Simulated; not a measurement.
This input for ThAs (PtS-type structure) was spoiled on purpose:

```yaml
crystal:
  lattice:
    - [4.3095718244, 0.0, 0.0]
    - [0.0, 4.3095718244, 0.0]
    - [0.0, 0.0, 7.6768169759]
  atoms:
    - { symbol: Th, position: [0.0, 0.5, 0.0] }
    - { symbol: Th, position: [0.5, 0.0, 0.5] }
    - { symbol: As, position: [0.0, 0.0, 0.25] }
    - { symbol: As, position: [0.0, 0.0, 0.75] }
basis:
  ecutwfc: 420
  ecutrho_ratio: 4
kpoints:
  mp_grid: { grid: [8, 8, 6] }
hamiltonian:
  xc: pbe
scf:
  occupations: { method: gaussian, width: 0.05 }
  max_iter: 100
output:
  forces: true
  stress: true
ENCUT: 0.3
```

Launched as:
```sh
dft run input.yaml --threads 2 --pin off --max-ram 3072MiB --backend cpu --events-out ev --progress --plain --runs-dir out
```

**Question.** What is wrong with it?

**Answer.** A keyword of another program. Against the sound input: ENCUT: 0.3 (the cap on iterations is only a precaution).

What the program printed:

```
Error: YAML parse error: error: line 24 column 1: unknown field `ENCUT`, expected one of crystal, accuracy, basis, kpoints, hamiltonian, magnetization, projection, total_charge, correlation, batch, efield, external_charges, scf, relax, neb, saddle, md, ramp, phonons, dielectric, real_time, elastic, magnetic_configurations, gw, evaluate, workflow, output, checkpoint, execution
  --> <input>:24:1
   |
```

The input was refused before any iteration. It ran for 0.01 s on 2 threads of AMD EPYC 9R45 96-Core Processor (Zen 5), on a shared host, peak memory 0.06 GiB. The run before the change (PBE, 420 eV, 8×8×6 mesh) gave:

| run | P (GPa) | gap on the mesh (eV) | cell moment (μB) | largest force component (eV/Å) |
| --- | --- | --- | --- | --- |
| sound | 0.0 | metal | – | 0.000 |

This is a trial structure; measured cells of the compound in the Crystallography Open Database are in space group Fm-3m (rock salt).
